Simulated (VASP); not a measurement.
# Mg2ZnO3 (C2/m) in VASP: density of states with PBE

Aim: the density of states of Mg2ZnO3 with PBE.

All numbers are computed with VASP 6.6.1; they aren't measurements. Logs are shortened: lines on timing, memory, paths and dates and some standing lists are left out, and cuts for length are marked.

## Step 1: The structure

Symmetry: C2/m, No. 12, monoclinic system. Conventional cell: a = 5.244 Å, b = 9.079 Å, c = 5.234 Å, α = 90.00°, β = 109.55°, γ = 90.00°. Mg (site symmetry 2/m) has 6 O at 2.11 to 2.15 Å as nearest neighbours. Around Mg (site symmetry 2) lie 6 O at 2.11 to 2.13 Å. Around Mg (site symmetry 2/m) lie 6 O at 2.13 to 2.14 Å. Zn (site symmetry 2) has 6 O at 2.16 to 2.17 Å as nearest neighbours. O (site symmetry 1) is surrounded by 4 Mg at 2.11 to 2.14 Å and 2 Zn at 2.17 Å. O (site symmetry m) is surrounded by 4 Mg at 2.12 to 2.15 Å and 2 Zn at 2.16 Å.

The cell was built by a generator and needn't be a form met in nature.

## Step 2: Density of states, PBE

POSCAR

```
Mg2ZnO3
1.0
    2.6219600000     -4.5392600000      0.0000000000
    2.6219600000      4.5392600000      0.0000000000
   -1.7513370000      0.0000000000      4.9326060000
Mg Zn O
4 2 6
Direct
    0.0000000000      0.0000000000      0.5000000000
    0.3317560000      0.6682440000      0.5000000000
    0.6682440000      0.3317560000      0.5000000000
    0.5000000000      0.5000000000      0.0000000000
    0.1661960000      0.8338040000      0.0000000000
    0.8338040000      0.1661960000      0.0000000000
    0.9138770000      0.5852880000      0.2566620000
    0.4147120000      0.0861230000      0.7433380000
    0.5852880000      0.9138770000      0.2566620000
    0.0861230000      0.4147120000      0.7433380000
    0.2567220000      0.2567220000      0.2548200000
    0.7432780000      0.7432780000      0.7451800000
```

INCAR.step1

```
SYSTEM = Mg2ZnO3
ALGO = Fast
EDIFF = 1E-6
ENCUT = 520
GGA = PE
ISIF = 2
ISMEAR = 0
KPAR = 4
LASPH = .TRUE.
LCHARG = .TRUE.
LREAL = .FALSE.
LWAVE = .FALSE.
NBANDS = 46
NELM = 100
PREC = Accurate
SIGMA = 0.03
```

KPOINTS.step1

```
k-points
0
G
  6 6 6
  0 0 0
```

INCAR.step2

```
SYSTEM = Mg2ZnO3
ALGO = Fast
EDIFF = 1E-6
ENCUT = 520
GGA = PE
ICHARG = 11
ISIF = 2
ISMEAR = -5
KPAR = 4
LASPH = .TRUE.
LCHARG = .FALSE.
LORBIT = 10
LREAL = .FALSE.
LWAVE = .FALSE.
NBANDS = 46
NEDOS = 1001
NELM = 100
PREC = Accurate
SIGMA = 0.03
```

KPOINTS.step2

```
k-points
0
G
  9 9 9
  0 0 0
```

Potentials or basis: VASP PAW PBE potentials, release 64 (Mg, Zn, O).

Command:

```console
$ cat potpaw_PBE.64/Mg/POTCAR potpaw_PBE.64/Zn/POTCAR potpaw_PBE.64/O/POTCAR > POTCAR
$ cp INCAR.step1 INCAR
$ cp KPOINTS.step1 KPOINTS
$ mpirun -np 4 vasp_std > vasp.out
$ cp INCAR.step2 INCAR
$ cp KPOINTS.step2 KPOINTS
$ mpirun -np 4 vasp_std > vasp.out
```

OUTCAR:

```text
SYSTEM = Mg2ZnO3
   EDIFF = 1E-6
   ENCUT = 520
   GGA = PE
   ICHARG = 11
   ISIF = 2
   ISMEAR = -5
   LASPH = .TRUE.
   LORBIT = 10
   LREAL = .FALSE.
   NELM = 100
   PREC = Accurate

 ion  position               nearest neighbor table
   1  0.000  0.000  0.500-   7 2.11   8 2.11   9 2.11  10 2.11  11 2.15  12 2.15   2 3.01   3 3.01
                             5 3.02   6 3.02   5 3.02   6 3.02   4 3.02   4 3.02   3 3.03   3 3.03
   2  0.332  0.668  0.500-   9 2.11  10 2.11  11 2.12  12 2.12   7 2.13   8 2.13   1 3.01   3 3.01
                             3 3.01   5 3.02   5 3.02   6 3.02   6 3.02   4 3.03   4 3.03   1 3.03
   3  0.668  0.332  0.500-   7 2.11   8 2.11  11 2.12  12 2.12   9 2.13  10 2.13   1 3.01   2 3.01
                             2 3.01   6 3.02   6 3.02   5 3.02   5 3.02   4 3.03   4 3.03   1 3.03
   4  0.500  0.500  0.000-  11 2.13  12 2.13   9 2.14  10 2.14   7 2.14   8 2.14   1 3.02   1 3.02
                             5 3.03   5 3.03   6 3.03   6 3.03   3 3.03   2 3.03   3 3.03   2 3.03
   5  0.166  0.834  0.000-  11 2.16  12 2.16   9 2.17  10 2.17   7 2.17   8 2.17   6 3.02   2 3.02
                             2 3.02   1 3.02   1 3.02   3 3.02   3 3.02   4 3.03   4 3.03   4 3.03
   6  0.834  0.166  0.000-  11 2.16  12 2.16   7 2.17   8 2.17   9 2.17  10 2.17   5 3.02   3 3.02
                             3 3.02   1 3.02   1 3.02   2 3.02   2 3.02   4 3.03   4 3.03   4 3.03
   7  0.914  0.585  0.257-   3 2.11   1 2.11   2 2.13   4 2.14   6 2.17   5 2.17
   8  0.415  0.086  0.743-   3 2.11   1 2.11   2 2.13   4 2.14   6 2.17   5 2.17
   9  0.585  0.914  0.257-   2 2.11   1 2.11   3 2.13   4 2.14   5 2.17   6 2.17
  10  0.086  0.415  0.743-   2 2.11   1 2.11   3 2.13   4 2.14   5 2.17   6 2.17
  11  0.257  0.257  0.255-   2 2.12   3 2.12   4 2.13   1 2.15   5 2.16   6 2.16
  12  0.743  0.743  0.745-   2 2.12   3 2.12   4 2.13   1 2.15   5 2.16   6 2.16

  LATTYP: Found a base centered monoclinic cell.
 ALAT       =     5.2439200000
 B/A-ratio  =     1.7312468535
 C/A-ratio  =     0.9981634315
 COS(beta)  =    -0.3345892707

  Lattice vectors:

 A1 = (   2.6219600000,  -4.5392600000,   0.0000000000)
 A2 = (   2.6219600000,   4.5392600000,   0.0000000000)
 A3 = (  -1.7513370000,   0.0000000000,   4.9326060000)

Analysis of symmetry for initial positions (statically):
=====================================================================
 Subroutine PRICEL returns:
 Original cell was already a primitive cell.

 Routine SETGRP: Setting up the symmetry group for a
 base centered monoclinic supercell.

 Subroutine GETGRP returns: Found  4 space group operations
 (whereof  4 operations were pure point group operations)
 out of a pool of  4 trial point group operations.

The static configuration has the point symmetry C_2h.

Analysis of symmetry for dynamics (positions and initial velocities):
=====================================================================
 Subroutine PRICEL returns:
 Original cell was already a primitive cell.

 Routine SETGRP: Setting up the symmetry group for a
 base centered monoclinic supercell.

 Subroutine GETGRP returns: Found  4 space group operations
 (whereof  4 operations were pure point group operations)
 out of a pool of  4 trial point group operations.

The dynamic configuration has the point symmetry C_2h.

 Subroutine INISYM returns: Found  4 space group operations
 (whereof  4 operations are pure point group operations),
 and found     1 'primitive' translations

----------------------------------------------------------------------------------------

                                     Primitive cell

  volume of cell :     117.4134

  direct lattice vectors                    reciprocal lattice vectors
     2.621960000 -4.539260000  0.000000000     0.190697036 -0.110150113  0.067707572
     2.621960000  4.539260000  0.000000000     0.190697036  0.110150113  0.067707572
    -1.751337000  0.000000000  4.932606000     0.000000000  0.000000000  0.202732592

  length of vectors
     5.242094580  5.242094580  5.234289182     0.230396879  0.230396879  0.202732592

  position of ions in fractional coordinates (direct lattice)
     0.000000000  0.000000000  0.500000000
     0.331756000  0.668244000  0.500000000
     0.668244000  0.331756000  0.500000000
     0.500000000  0.500000000  0.000000000
     0.166196000  0.833804000  0.000000000
     0.833804000  0.166196000  0.000000000
     0.913877000  0.585288000  0.256662000
     0.414712000  0.086123000  0.743338000
     0.585288000  0.913877000  0.256662000
     0.086123000  0.414712000  0.743338000
     0.256722000  0.256722000  0.254820000
     0.743278000  0.743278000  0.745180000

  ion indices of the primitive-cell ions
   primitive index   ion index
                 1           1
                 2           2
                 3           3
                 4           4
                 5           5
                 6           6
                 7           7
                 8           8
                 9           9
                10          10
                11          11
                12          12

----------------------------------------------------------------------------------------

 KPOINTS: k-points

Automatic generation of k-mesh.
 Grid dimensions read from file:
 generate k-points for:    9    9    9

 Generating k-lattice:

  Cartesian coordinates                     Fractional coordinates (reciprocal lattice)
     0.021188560 -0.012238901  0.007523064     0.111111111 -0.000000000  0.000000000
     0.021188560  0.012238901  0.007523064    -0.000000000  0.111111111  0.000000000
     0.000000000  0.000000000  0.022525844     0.000000000  0.000000000  0.111111111

  Length of vectors
     0.025599653  0.025599653  0.022525844

  Shift w.r.t. Gamma in fractional coordinates (k-lattice)
     0.000000000  0.000000000  0.000000000

 TETIRR: Found   2170 inequivalent tetrahedra from     4374

 Subroutine IBZKPT returns following result:
 ===========================================

 Found    205 irreducible k-points:

 Following reciprocal coordinates:
            Coordinates               Weight
  0.000000  0.000000  0.000000      1.000000
  0.111111 -0.000000  0.000000      4.000000
  0.222222 -0.000000 -0.000000      4.000000
  0.333333 -0.000000  0.000000      4.000000
  0.444444 -0.000000 -0.000000      4.000000
  0.111111  0.111111  0.000000      2.000000
[... 16 lines left out ...]
 -0.333333  0.333333  0.000000      2.000000
  0.444444  0.444444  0.000000      2.000000
 [... further k-points ...]
   k-points           NKPTS =    205   k-points in BZ     NKDIM =    205   number of bands    NBANDS=     46
   number of dos      NEDOS =   1001   number of ions     NIONS =     12
   total plane-waves  NPLWV =  64000
   dimension x,y,z NGX =    40 NGY =   40 NGZ =   40
   dimension x,y,z NGXF=    80 NGYF=   80 NGZF=   80
   ions per type =               4   2   6
   NGX,Y,Z   is equivalent  to a cutoff of  12.69, 12.69, 12.70 a.u.
   NGXF,Y,Z  is equivalent  to a cutoff of  25.37, 25.37, 25.41 a.u.
 SYSTEM =  Mg2ZnO3
   PREC   = accura    normal or accurate (medium, high low for compatibility)
   ISTART =      0    job   : 0-new  1-cont  2-samecut
   ICHARG =     11    charge: 1-file 2-atom 10-const
   ISPIN  =      1    spin polarized calculation?
   LNONCOLLINEAR =      F non collinear calculations
   LSORBIT =      F    spin-orbit coupling
   LASPH  =      T    aspherical Exc in radial PAW
   ENCUT  =  520.0 eV  38.22 Ry    6.18 a.u.   9.75  9.75  9.73*2*pi/ulx,y,z
   NELM   =    100;   NELMIN=  2; NELMDL=  0     # of ELM steps
   EDIFF  = 0.1E-05   stopping-criterion for ELM
   LREAL  =      F    real-space projection
   EDIFFG = 0.1E-04   stopping-criterion for IOM
   NSW    =      0    number of steps for IOM
   IBRION =     -1    ionic relax: 0-MD 1-quasi-New 2-CG
   NFREE  =      0    steps in history (QN), initial steepest desc. (CG)
   ISIF   =      2    stress and relaxation
   ISYM   =      2    0-nonsym 1-usesym 2-fastsym
   POTIM  = 0.5000    time-step for ionic-motion
   TEBEG  =    0.0;   TEEND  =   0.0 temperature during run
   PSTRESS=    0.0 pullay stress
   NELECT =      68.0000    total number of electrons
   NUPDOWN=      -1.0000    fix difference up-down
   EMIN   =  10.00;   EMAX   =-10.00  energy-range for DOS
   EFERMI =   0.00;   METHOD = LEGACY
   ISMEAR =    -5;   SIGMA  =   0.03  broadening in eV -4-tet -1-fermi 0-gaus
   EFERMI_NEDOS =   21; number of points for ismear=-14 and -15
   IALGO  =     68    algorithm
   IMIX   =      4    mixing-type and parameters
     AMIX     =   0.40;   BMIX     =  1.00
     AMIX_MAG =   1.60;   BMIX_MAG =  1.00
  volume/ion in A,a.u.               =       9.78        66.03
  Fermi-wavevector in a.u.,A,eV,Ry     =   1.364600  2.578720 25.335850  1.862132
  Thomas-Fermi vector in A             =   2.490901
   LORBIT       =     10    0 simple, 1 ext, 2 COOP (PROOUT), +10 PAW based schemes
   GGA     = PE    functional components
   LHFCALC =     F    Hartree Fock is set to
   AEXX    =    0.0000 exact exchange contribution
   IVDW    =     0    specifies the selected vdW correction
   LEPSILON=     F    determine dielectric tensor
   LRPA    =     F    only Hartree local field effects (RPA)
 non-spin polarized calculation
 RMM-DIIS sequential band-by-band and
 Fermi weights with tetrahedron method with Bloechl corrections
  energy-cutoff  :      520.00
  volume of cell :      117.41
 maximum number of plane-waves:      3183

 number of electron      68.0000031 magnetization

 Free energy of the ion-electron system (eV)
  ---------------------------------------------------
  ext. energy  EPLUGINS =         0.00000000
  ---------------------------------------------------
  free energy    TOTEN  =       -64.96994220 eV

  energy without entropy =      -64.96994220  energy(sigma->0) =      -64.96994220

 E-fermi :   2.8766     XC(G=0): -11.3426

 val. band max:        2.8660606808   @ k =  -0.4444   0.4444   0.0000
 cond. band min:       5.7206605588   @ k =   0.0000   0.0000   0.0000
 fundamental gap:      2.8545998780
 Fermi energy:         2.8766357968

 k-point     1 :       0.0000    0.0000    0.0000
  band No.  band energies     occupation
      1     -14.7407      2.00000
      2     -13.5009      2.00000
      3     -13.3381      2.00000
      4     -13.3095      2.00000
      5     -13.3079      2.00000
      6     -13.2827      2.00000
[... 38 lines left out ...]
     45      14.4788      0.00000
     46      14.5629      0.00000

 k-point     2 :       0.1111   -0.0000    0.0000
  band No.  band energies     occupation
      1     -14.6996      2.00000
      2     -13.4937      2.00000
      3     -13.3659      2.00000
      4     -13.3557      2.00000
      5     -13.3051      2.00000
      6     -13.2766      2.00000
[... 1070 lines left out ...]
 k-point    24 :       0.4444    0.4444    0.0000
  band No.  band energies     occupation
      1     -14.0765      2.00000
      2     -14.0573      2.00000
      3     -13.5523      2.00000
      4     -13.3138      2.00000
      5     -13.3055      2.00000
      6     -13.3002      2.00000
[... 38 lines left out ...]
     45      14.3585      0.00000
     46      14.6054      0.00000

 [... further k-points ...]
[... 5 lines left out ...]
  --------------------------------------------------------------------------------------
  -------------------------------------------------------------------------------------
  Total        0.0026136     -0.0165287     -0.0121425      0.0000000      0.0000000     -0.0152000
  in kB        0.0356647     -0.2255440     -0.1656925      0.0000000      0.0000000     -0.2074135
  external PRESSURE =      -0.1185239 kB  Pullay stress =       0.0000000 kB

 VOLUME and BASIS-vectors are now :
 -----------------------------------------------------------------------------
  energy-cutoff  :      520.00
  volume of cell :      117.41
      direct lattice vectors                 reciprocal lattice vectors
     2.621960000 -4.539260000  0.000000000     0.190697036 -0.110150113  0.067707572
     2.621960000  4.539260000  0.000000000     0.190697036  0.110150113  0.067707572
    -1.751337000  0.000000000  4.932606000     0.000000000  0.000000000  0.202732592

 POSITION                                       TOTAL-FORCE (eV/Angst)
 -----------------------------------------------------------------------------------
     -0.87567      0.00000      2.46630         0.000000     -0.000000      0.000000
      1.74629      1.52741      2.46630         0.000000     -0.000592      0.000000
      1.74629     -1.52741      2.46630         0.000000      0.000592      0.000000
      2.62196      0.00000      0.00000         0.000000     -0.000000      0.000000
      2.62196      3.03045      0.00000         0.000000     -0.002603      0.000000
      2.62196     -3.03045      0.00000         0.000000      0.002603      0.000000
      3.48125     -1.49155      1.26601        -0.002746      0.002093      0.000322
      0.01133     -1.49155      3.66659         0.002746      0.002093     -0.000322
      3.48125      1.49155      1.26601        -0.002746     -0.002093      0.000322
      0.01133      1.49155      3.66659         0.002746     -0.002093     -0.000322
      0.89995      0.00000      1.25693        -0.003768     -0.000000      0.002174
      2.59263      0.00000      3.67568         0.003768     -0.000000     -0.002174
 -----------------------------------------------------------------------------------
    total drift:                                0.000000      0.000000     -0.000000

  FREE ENERGIE OF THE ION-ELECTRON SYSTEM (eV)
  ---------------------------------------------------
  free  energy   TOTEN  =       -64.9699421951 eV

  energy  without entropy=      -64.9699421951  energy(sigma->0) =      -64.96994220

 total charge

# of ion       s       p       d       tot
------------------------------------------
    1        0.144   0.166   0.073   0.383
    2        0.144   0.167   0.073   0.383
    3        0.144   0.167   0.073   0.383
    4        0.141   0.162   0.070   0.373
    5        0.400   0.395   9.905  10.700
    6        0.400   0.395   9.905  10.700
    7        1.549   3.503   0.000   5.051
    8        1.549   3.503   0.000   5.051
    9        1.549   3.503   0.000   5.051
   10        1.549   3.503   0.000   5.051
   11        1.549   3.500   0.000   5.048
   12        1.549   3.500   0.000   5.048
--------------------------------------------------
tot         10.663  22.462  20.099  53.224
```

Wall time 4.2 min (4 MPI ranks of Intel Xeon Platinum 8488C (Sapphire Rapids), shared host); peak memory 0.88 GiB.

Results:

* Valence electrons inside the program's atomic spheres: Mg 0.38, 0.37; Zn 10.70; O 5.05

Levels at points of the mesh, in eV from the valence-band top:
```
           k point  band 31  band 32  band 33  band 34  band 35  band 36  band 37  band 38
(0.00, 0.00, 0.00)    -0.50    -0.49    -0.37    -0.33     2.85     6.74     7.52     8.99
```

States per cell in windows of 0.5 eV (zero at the valence-band top; states under -8 eV left out):
| from (eV) | total | Zn5_d | Zn6_d | O11_p | O12_p | O7_p | O8_p |
| --- | --- | --- | --- | --- | --- | --- | --- |
| -8.0 | 0.00 | 0.00 | 0.00 | 0.00 | 0.00 | 0.00 | 0.00 |
| -7.5 | 0.00 | 0.00 | 0.00 | 0.00 | 0.00 | 0.00 | 0.00 |
| -7.0 | 0.00 | 0.00 | 0.00 | 0.00 | 0.00 | 0.00 | 0.00 |
| -6.5 | 0.00 | 0.00 | 0.00 | 0.00 | 0.00 | 0.00 | 0.00 |
| -6.0 | 0.45 | 0.07 | 0.07 | 0.02 | 0.02 | 0.02 | 0.02 |
| -5.5 | 4.70 | 1.09 | 1.09 | 0.17 | 0.17 | 0.17 | 0.17 |
| -5.0 | 10.16 | 3.46 | 3.46 | 0.25 | 0.25 | 0.25 | 0.25 |
| -4.5 | 7.32 | 2.55 | 2.55 | 0.16 | 0.16 | 0.16 | 0.16 |
| -4.0 | 4.17 | 0.96 | 0.96 | 0.16 | 0.16 | 0.17 | 0.17 |
| -3.5 | 3.90 | 0.69 | 0.69 | 0.19 | 0.19 | 0.22 | 0.22 |
| -3.0 | 3.10 | 0.29 | 0.29 | 0.22 | 0.22 | 0.23 | 0.23 |
| -2.5 | 3.66 | 0.20 | 0.20 | 0.30 | 0.30 | 0.32 | 0.32 |
| -2.0 | 5.26 | 0.12 | 0.12 | 0.54 | 0.54 | 0.52 | 0.52 |
| -1.5 | 4.94 | 0.13 | 0.13 | 0.52 | 0.52 | 0.52 | 0.52 |
| -1.0 | 4.94 | 0.30 | 0.30 | 0.48 | 0.48 | 0.52 | 0.52 |
| -0.5 | 4.44 | 0.35 | 0.35 | 0.51 | 0.51 | 0.43 | 0.43 |
| 0.0 | 0.00 | 0.00 | 0.00 | 0.00 | 0.00 | 0.00 | 0.00 |
| 0.5 | 0.00 | 0.00 | 0.00 | 0.00 | 0.00 | 0.00 | 0.00 |
| 1.0 | 0.00 | 0.00 | 0.00 | 0.00 | 0.00 | 0.00 | 0.00 |
| 1.5 | 0.00 | 0.00 | 0.00 | 0.00 | 0.00 | 0.00 | 0.00 |
| 2.0 | 0.00 | 0.00 | 0.00 | 0.00 | 0.00 | 0.00 | 0.00 |
| 2.5 | 0.00 | 0.00 | 0.00 | 0.00 | 0.00 | 0.00 | 0.00 |
| 3.0 | 0.05 | 0.00 | 0.00 | 0.00 | 0.00 | 0.00 | 0.00 |
| 3.5 | 0.10 | 0.00 | 0.00 | 0.00 | 0.00 | 0.00 | 0.00 |
| 4.0 | 0.18 | 0.00 | 0.00 | 0.01 | 0.01 | 0.01 | 0.01 |
| 4.5 | 0.33 | 0.00 | 0.00 | 0.01 | 0.01 | 0.01 | 0.01 |
| 5.0 | 0.56 | 0.00 | 0.00 | 0.03 | 0.03 | 0.03 | 0.03 |
| 5.5 | 0.82 | 0.00 | 0.00 | 0.04 | 0.04 | 0.04 | 0.04 |
| 6.0 | 1.06 | 0.00 | 0.00 | 0.04 | 0.04 | 0.04 | 0.04 |
| 6.5 | 0.99 | 0.00 | 0.00 | 0.03 | 0.03 | 0.03 | 0.03 |
| 7.0 | 1.24 | 0.00 | 0.00 | 0.04 | 0.04 | 0.03 | 0.03 |
| 7.5 | 1.46 | 0.00 | 0.00 | 0.03 | 0.03 | 0.04 | 0.04 |
